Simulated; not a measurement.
**ThTe (CsCl type): a single-point run**

Aim: a sound single-point run of ThTe (CsCl type). The structure is shown as the input types it.

Method: DFT PBE, scalar-relativistic, plane waves, PAW.

### 1 The starting structure

It takes space group Pm-3m (No. 221, cubic). Conventional cell: a = 7.232 Å, b = 7.232 Å, c = 7.232 Å, α = 90.00°, β = 90.00°, γ = 90.00°.

Structure file:

```cif
data_structure
_symmetry_space_group_name_H-M 'P 1'
_symmetry_Int_Tables_number 1
_cell_length_a 7.2320
_cell_length_b 7.2320
_cell_length_c 7.2320
_cell_angle_alpha 90.000
_cell_angle_beta 90.000
_cell_angle_gamma 90.000
_cell_volume 378.24
loop_
_atom_site_label
_atom_site_type_symbol
_atom_site_fract_x
_atom_site_fract_y
_atom_site_fract_z
_atom_site_occupancy
Th1 Th 0.00000 0.00000 0.00000 1
Te1 Te 0.50000 0.50000 0.50000 1
```

### 2 Running it

The input, input.yaml:

```yaml
crystal:
  lattice:
    - [7.23198306, 0.0, 0.0]
    - [0.0, 7.23198306, 0.0]
    - [0.0, 0.0, 7.23198306]
  atoms:
    - { symbol: Th, position: [0.0, 0.0, 0.0] }
    - { symbol: Te, position: [0.5, 0.5, 0.5] }
basis:
  ecutwfc: 420
  ecutrho_ratio: 4
kpoints:
  mp_grid: { grid: [6, 6, 6] }
hamiltonian:
  xc: pbe
scf:
  occupations: { method: gaussian, width: 0.05 }
  max_iter: 60
output:
  forces: true
  stress: true
```

The run is started by

```
$ dft run input.yaml --threads 4 --pin off --max-ram 6144MiB --backend cpu --events-out ev --progress --plain --runs-dir out
```

The log of the run:

```text
Warning: RAYON_NUM_THREADS=4 ignored (pool sized by the plan → 4); use --threads N
Engine: dft, x86_64-unknown-linux-gnu
Pseudopotentials: kind: paw
Pseudopotential: Th, paw, valence charge 12, recommended cutoff 420 eV (normal), Th.paw
Pseudopotential: Te, paw, valence charge 16, recommended cutoff 420 eV (normal), Te.paw
Functional definition: PBE
  parameter kappa = 0.804
  parameter beta = 0.06672455060314922
  exchange = pbe_x(kappa = kappa, mu = beta*pi^2/3)
  correlation = pbe_c(beta = beta)
Crystal: 2 atoms, lattice volume = 378.244 Å³
Basis set: ecut = 420 eV, 7441 PW (Γ), exchange–correlation on 100×100×100 points (8 copies of the dense FFT grid, shifted against one another)
Bands: 18, of which v1, the nominal top of the filled ones, is band 14 counted from 1 (13 counted from 0)
Symmetry: 48 space group operations
Space group: Pm-3m (ITA 221), of the structure as read, at distance tolerance 7.2e-5 Å
k-points: 20 of 216
Non-local potential: Th, projectors of the file, l = 0: 3, l = 1: 2, l = 2: 2, l = 3: 3
Non-local potential: Te, projectors of the file, l = 0: 2, l = 1: 2, l = 2: 2, l = 3: 2
PAW form: soft (Blöchl's): semilocal exchange-correlation on the pseudo side does not see the compensation charge
PAW one-centre angular grid: Th, 590 points (default); XC on 64 Gauss nodes
PAW one-centre angular grid: Te, 590 points (default); XC on 64 Gauss nodes
Initial density: superposition of atomic densities (neutral atoms: chi_scale 0, normalization atom), corrected by the library's trained network
Initial wavefunctions: pseudopotential atomic-orbital guess
Functional: x = pbe(κ = 0.804, μ = 0.2195149727645171), c = pbe(β = 0.06672455060314922)
SCF iter   1: F=—  HF=-20209.779002 eV  |F-HF|=—  |Δ(HF+E_count)|=         —  Δρ=2.51e-2  dr2=1.88e1  ethr=1.77e-3  ⟨swp⟩=3.0  Hψ=1200  notcnv=0
preconditioner: auto → Resta (q_TF=auto, 1.768 Å⁻¹)  ε∞=5.2  [insulator: Δε(μ)=1.049 eV  Ē_g=2.635 eV  σ=0.050 eV  W_gap=1.00  n_scr=32 (ndim 8)  ℏωp=5.4 eV  f_vac=0.400  D(μ)=0.00/eV (n_scr^D=0)  ε∞_Penn≈5.2]
SCF iter   2: F=—  HF=-20212.875310 eV  |F-HF|=—  |Δ(HF+E_count)|=    3.10e0  Δρ=1.78e-1  dr2=3.27e2  ethr=1.77e-3  ⟨swp⟩=4.5  Hψ=2686  notcnv=0  recentre
automatic band count: the SCF goes on with 22 bands, as 18 were too few: the levels above may hold too much charge
preconditioner: auto → LDOS  [insulator: Δε(μ)=0.083 eV  Ē_g=1.894 eV  σ=0.050 eV  W_gap=0.53  n_scr=32 (ndim 8)  ℏωp=6.0 eV  f_vac=0.411  D(μ)=155.39/eV (n_scr^D=4066)  ε∞_Penn≈11.2  β→1.0]
SCF iter   3: F=—  HF=-20208.594540 eV  |F-HF|=—  |Δ(HF+E_count)|=    4.28e0  Δρ=2.35e-2  dr2=1.65e1  ethr=1.77e-3  ⟨swp⟩=3.2  Hψ=1241  notcnv=0
SCF iter   4: F=—  HF=-20207.222676 eV  |F-HF|=—  |Δ(HF+E_count)|=    1.37e0  Δρ=2.16e-2  dr2=1.39e1  ethr=1.77e-3  ⟨swp⟩=2.3  Hψ=778  notcnv=0
SCF iter   5: F=—  HF=-20209.067885 eV  |F-HF|=—  |Δ(HF+E_count)|=    1.85e0  Δρ=1.25e-1  dr2=2.04e2  ethr=1.77e-3  ⟨swp⟩=2.1  Hψ=790  notcnv=0  defer=74  recentre
SCF iter   6: F=—  HF=-20208.942054 eV  |F-HF|=—  |Δ(HF+E_count)|=   1.26e-1  Δρ=1.25e-1  dr2=2.04e2  ethr=1.77e-3  ⟨swp⟩=2.0  Hψ=434  notcnv=0  defer=70
SCF iter   7: F=—  HF=-20206.704177 eV  |F-HF|=—  |Δ(HF+E_count)|=    2.24e0  Δρ=2.24e-2  dr2=1.25e1  ethr=1.77e-3  ⟨swp⟩=3.5  Hψ=1031  notcnv=0  defer=2
SCF iter   8: F=—  HF=-20206.092454 eV  |F-HF|=—  |Δ(HF+E_count)|=   6.12e-1  Δρ=4.78e-2  dr2=6.03e1  ethr=1.77e-3  ⟨swp⟩=3.0  Hψ=931  notcnv=0  defer=2  recentre
SCF iter   9: F=—  HF=-20205.754169 eV  |F-HF|=—  |Δ(HF+E_count)|=   3.38e-1  Δρ=1.95e-2  dr2=9.51e0  ethr=1.77e-3  ⟨swp⟩=2.0  Hψ=875  notcnv=0
SCF iter  10: F=—  HF=-20205.220818 eV  |F-HF|=—  |Δ(HF+E_count)|=   5.33e-1  Δρ=8.30e-3  dr2=5.40e-1  ethr=1.77e-3  ⟨swp⟩=2.1  Hψ=533  notcnv=0
SCF iter  11: F=—  HF=-20205.499644 eV  |F-HF|=—  |Δ(HF+E_count)|=   2.79e-1  Δρ=1.84e-2  dr2=7.86e0  ethr=1.77e-3  ⟨swp⟩=1.1  Hψ=618  notcnv=0  recentre
SCF iter  12: F=—  HF=-20205.433405 eV  |F-HF|=—  |Δ(HF+E_count)|=   6.62e-2  Δρ=1.79e-2  dr2=7.22e0  ethr=1.77e-3  ⟨swp⟩=1.0  Hψ=448  notcnv=0
SCF iter  13: F=—  HF=-20205.496769 eV  |F-HF|=—  |Δ(HF+E_count)|=   6.34e-2  Δρ=1.84e-2  dr2=7.97e0  ethr=1.77e-3  ⟨swp⟩=2.1  Hψ=583  notcnv=0
SCF iter  14: F=—  HF=-20205.288870 eV  |F-HF|=—  |Δ(HF+E_count)|=   2.08e-1  Δρ=4.03e-2  dr2=2.01e1  ethr=1.77e-3  ⟨swp⟩=1.9  Hψ=493  notcnv=0  recentre
SCF iter  15: F=—  HF=-20205.269531 eV  |F-HF|=—  |Δ(HF+E_count)|=   1.93e-2  Δρ=1.15e-2  dr2=3.19e0  ethr=1.77e-3  ⟨swp⟩=1.1  Hψ=601  notcnv=0
SCF iter  16: F=—  HF=-20205.259138 eV  |F-HF|=—  |Δ(HF+E_count)|=   1.04e-2  Δρ=9.78e-3  dr2=2.34e0  ethr=1.77e-3  ⟨swp⟩=1.0  Hψ=440  notcnv=0
SCF iter  17: F=—  HF=-20205.597557 eV  |F-HF|=—  |Δ(HF+E_count)|=   3.38e-1  Δρ=9.75e-2  dr2=1.27e2  ethr=1.77e-3  ⟨swp⟩=1.4  Hψ=458  notcnv=0  recentre
SCF iter  18: F=—  HF=-20205.664986 eV  |F-HF|=—  |Δ(HF+E_count)|=   6.74e-2  Δρ=1.01e-1  dr2=1.35e2  ethr=1.77e-3  ⟨swp⟩=1.0  Hψ=440  notcnv=0
SCF iter  19: F=—  HF=-20205.571042 eV  |F-HF|=—  |Δ(HF+E_count)|=   9.39e-2  Δρ=9.03e-2  dr2=1.10e2  ethr=1.77e-3  ⟨swp⟩=1.0  Hψ=440  notcnv=0
SCF iter  20: F=—  HF=-20205.236770 eV  |F-HF|=—  |Δ(HF+E_count)|=   3.34e-1  Δρ=9.61e-3  dr2=1.82e0  ethr=1.77e-3  ⟨swp⟩=2.0  Hψ=545  notcnv=0
SCF iter  21: F=—  HF=-20205.467910 eV  |F-HF|=—  |Δ(HF+E_count)|=   2.31e-1  Δρ=7.60e-2  dr2=7.94e1  ethr=1.77e-3  ⟨swp⟩=1.6  Hψ=597  notcnv=0  recentre
SCF iter  22: F=—  HF=-20205.526190 eV  |F-HF|=—  |Δ(HF+E_count)|=   5.83e-2  Δρ=8.46e-2  dr2=9.73e1  ethr=1.77e-3  ⟨swp⟩=1.0  Hψ=440  notcnv=0
SCF iter  23: F=—  HF=-20205.228639 eV  |F-HF|=—  |Δ(HF+E_count)|=   2.98e-1  Δρ=4.59e-3  dr2=4.27e-1  ethr=1.77e-3  ⟨swp⟩=1.9  Hψ=629  notcnv=0
SCF iter  24: F=—  HF=-20205.221589 eV  |F-HF|=—  |Δ(HF+E_count)|=   7.05e-3  Δρ=3.26e-3  dr2=1.11e-1  ethr=1.53e-3  ⟨swp⟩=7.9  Hψ=3288  notcnv=0
automatic band count: the SCF goes on with 30 bands, as 22 were too few: the levels above may hold too much charge
SCF iter  25: F=—  HF=-20205.222392 eV  |F-HF|=—  |Δ(HF+E_count)|=   8.03e-4  Δρ=1.38e-3  dr2=1.80e-2  ethr=3.96e-4  ⟨swp⟩=2.0  Hψ=809  notcnv=0  defer=18
SCF iter  26: F=—  HF=-20205.236659 eV  |F-HF|=—  |Δ(HF+E_count)|=   1.43e-2  Δρ=1.44e-2  dr2=2.65e0  ethr=6.44e-5  ⟨swp⟩=2.0  Hψ=728  notcnv=0  defer=18  recentre
SCF iter  27: F=—  HF=-20205.228484 eV  |F-HF|=—  |Δ(HF+E_count)|=   8.18e-3  Δρ=5.78e-3  dr2=3.63e-1  ethr=6.44e-5  ⟨swp⟩=1.0  Hψ=582  notcnv=0  defer=18
SCF iter  28: F=—  HF=-20205.225212 eV  |F-HF|=—  |Δ(HF+E_count)|=   3.27e-3  Δρ=1.20e-3  dr2=2.68e-2  ethr=6.44e-5  ⟨swp⟩=1.9  Hψ=604  notcnv=0  defer=18
SCF iter  29: F=—  HF=-20205.226715 eV  |F-HF|=—  |Δ(HF+E_count)|=   1.50e-3  Δρ=3.28e-3  dr2=1.25e-1  ethr=6.44e-5  ⟨swp⟩=2.0  Hψ=644  notcnv=0  defer=18  recentre
SCF iter  30: F=—  HF=-20205.225765 eV  |F-HF|=—  |Δ(HF+E_count)|=   9.51e-4  Δρ=6.37e-4  dr2=4.81e-3  ethr=6.44e-5  ⟨swp⟩=1.0  Hψ=582  notcnv=0  defer=18
SCF iter  31: F=—  HF=-20205.225823 eV  |F-HF|=—  |Δ(HF+E_count)|=   5.87e-5  Δρ=6.71e-4  dr2=6.26e-3  ethr=1.72e-5  ⟨swp⟩=1.0  Hψ=582  notcnv=0  defer=18
SCF iter  32: F=—  HF=-20205.225816 eV  |F-HF|=—  |Δ(HF+E_count)|=   7.96e-6  Δρ=1.25e-4  dr2=3.43e-5  ethr=1.72e-5  ⟨swp⟩=1.0  Hψ=582  notcnv=0  defer=18
SCF iter  33: F=—  HF=-20205.225673 eV  |F-HF|=—  |Δ(HF+E_count)|=   1.43e-4  Δρ=4.19e-5  dr2=1.57e-5  ethr=1.23e-7  ⟨swp⟩=1.0  Hψ=582  notcnv=0  defer=18
SCF iter  34: F=—  HF=-20205.225674 eV  |F-HF|=—  |Δ(HF+E_count)|=   1.48e-6  Δρ=1.21e-5  dr2=1.34e-6  ethr=5.61e-8  ⟨swp⟩=1.0  Hψ=582  notcnv=0  defer=18
SCF iter  35: F=—  HF=-20205.225674 eV  |F-HF|=—  |Δ(HF+E_count)|=   6.67e-8  Δρ=1.23e-5  dr2=1.65e-6  ethr=4.79e-9  ⟨swp⟩=1.1  Hψ=590  notcnv=0  defer=18
SCF iter  36: F=-20205.225674 eV  HF=-20205.225674 eV  |F-HF|=1.12e-9  |Δ(HF+E_count)|=   7.56e-9  Δρ=5.04e-7  dr2=1.90e-9  ethr=1.35e-9  ⟨swp⟩=3.5  Hψ=1808  notcnv=0
SCF 1 converged in 36 iterations: F = -20205.225674 eV  dr2 = 1.90e-9
SCF converged after 36 iterations
Free energy (F): -20205.225674 eV
Harris-Foulkes:  -20205.225674 eV  (|F-HF|=1.12e-9)
Internal energy: -20205.174798 eV  (E = F + TS)
E sigma→0 (E₀):  -20205.200236 eV
Entropy (-TS):   -0.050876 eV (-25.438 meV/atom)
Fermi energy:    -1.179540 eV
--- Per-component energies (eV) ---
  E_band       = -608.750707
  E_kinetic    = 390.601878
  E_local      = -3447.241025  (includes V_loc(G=0)·N_el)
  E_nonlocal   = -136.831111
  E_hartree    = 1640.327071
  E_xc         = -497.644838
  E_vxc        = -260.803719  (∫ρ·V_xc dr)
  E_paw        = -16717.940526  (= ΣΔE_a)
  E_vpaw       = -435.127772  (= ΣTr[D̂ρ^β])
  E_aug_tail   = -0.000191  (compensation charges beyond the density's cutoff)
  E_ewald      = -1436.446057
  E_smearing   = -0.050876  (= −TS)
  E_closure    = 0.000000  (closes the sum)
  Σ components = -20205.225674   (vs F -20205.225674, Δ=0.00e0)
--- Forces (eV/Å), atoms counted from 1 ---
  atom   1  Th    -0.00000000     0.00000000     0.00000000
  atom   2  Te     0.00000000     0.00000000     0.00000000
  max |Σ_I F_I| component: 6.44e-29 eV/Å
--- Stress (GPa, compression-positive) ---
       -0.853365       0.000000       0.000000
       -0.000000      -0.853365       0.000000
        0.000000       0.000000      -0.853365
  P = ⅓ Tr σ = -0.8534 GPa (-8.534 kbar)
```

Wall time 13 s (4 threads of AMD EPYC 7R43 (Zen 3), shared host); peak memory 0.8 GiB.

### 3 A second look at the input

This run ends as converged. Convergence says nothing about whether the input makes sense.

Lengths in bohr were typed where ångström are read, so every distance is 1.89 times too long and the bonds are broken. The shortest distance in the input is 6.26 Å, between atoms 1 (Th) and 2 (Te).

What to do: divide the lengths by 1.8897.

### 4 Second run, to compare

Besides the cure, the input differs in scf.max_iter, output requests.

The input, input.yaml:

```yaml
crystal:
  lattice:
    - [3.8270006763, 0.0, 0.0]
    - [0.0, 3.8270006763, 0.0]
    - [0.0, 0.0, 3.8270006763]
  atoms:
    - { symbol: Th, position: [0.0, 0.0, 0.0] }
    - { symbol: Te, position: [0.5, 0.5, 0.5] }
basis:
  ecutwfc: 420
  ecutrho_ratio: 4
kpoints:
  mp_grid: { grid: [6, 6, 6] }
hamiltonian:
  xc: pbe
scf:
  occupations: { method: gaussian, width: 0.05 }
output:
  forces: true
  stress: true
  eigenvalues: true
```

The run is started by

```
$ dft run input.yaml --threads 4 --pin off --max-ram 6144MiB --backend cpu --events-out ev --progress --plain --runs-dir out
```

From the output:

```text
[...]
Basis set: ecut = 420 eV, 1045 PW (Γ), exchange–correlation on 54×54×54 points (8 copies of the dense FFT grid, shifted against one another)
[...]
k-points: 20 of 216
[...]
SCF iter   1: F=—  HF=-20215.860922 eV  |F-HF|=—  |Δ(HF+E_count)|=         —  Δρ=6.17e-3  dr2=1.90e-2  ethr=1.77e-3  ⟨swp⟩=5.5  Hψ=1633  notcnv=0
preconditioner: auto → Resta (q_TF=auto, 2.430 Å⁻¹)  ε∞=4.2  [insulator: Δε(μ)=0.535 eV  Ē_g=11.030 eV  σ=0.050 eV  W_gap=1.00  n_scr=18 (ndim 8)  ℏωp=19.8 eV  f_vac=0.000  D(μ)=0.00/eV (n_scr^D=0)  ε∞_Penn≈4.2]
SCF iter   2: F=—  HF=-20215.857426 eV  |F-HF|=—  |Δ(HF+E_count)|=   3.50e-3  Δρ=3.40e-3  dr2=5.74e-3  ethr=6.80e-5  ⟨swp⟩=2.5  Hψ=784  notcnv=0  defer=4
[...]
SCF iter   5: F=—  HF=-20215.856544 eV  |F-HF|=—  |Δ(HF+E_count)|=   2.33e-5  Δρ=3.70e-5  dr2=3.88e-7  ethr=4.67e-8  ⟨swp⟩=2.1  Hψ=506  notcnv=0  defer=4
SCF iter   6: F=-20215.856544 eV  HF=-20215.856544 eV  |F-HF|=2.93e-8  |Δ(HF+E_count)|=   8.15e-8  Δρ=7.40e-6  dr2=1.98e-8  ethr=3.57e-10  ⟨swp⟩=7.5  Hψ=1903  notcnv=0
[...]
SCF converged after 6 iterations
Free energy (F): -20215.856544 eV
[...]
E sigma→0 (E₀):  -20215.856544 eV
Fermi energy:    15.685714 eV
[...]
  P = ⅓ Tr σ = 1.4285 GPa (14.285 kbar)
[...]
```

It took 1.2 s on 4 threads of AMD EPYC 7R43 (Zen 3), shared host; peak memory 0.4 GiB.

| run | ending | energy change | pressure (GPa) | gap (eV) | force (eV/Å) | cycles | time |
| --- | --- | --- | --- | --- | --- | --- | --- |
| first try | converged | +5.32 eV/atom | -0.9 | 0.01 | 0.00 | 36 | 13 s |
| second try | converged | 0 | 1.4 | 0.00 | 0.00 | 6 | 1.2 s |

### 5 Results

| quantity | value |
| --- | --- |
| first try | converged, 36 SCF cycles |
| fault in the input | bohr typed as ångström |
| second try | converged, 6 SCF cycles |
| energy (zero set by the potentials) | -20215.8565 eV |
| pressure | 1.43 GPa |
| gap on the mesh | none (metal on this mesh) |
| largest force | 0.000 eV/Å |

**Reading.** Both runs converge, but the first lies +5.32 eV/atom from the second; on mending, the pressure goes from -0.9 to 1.4 GPa. Only the second answers the question as it was meant.
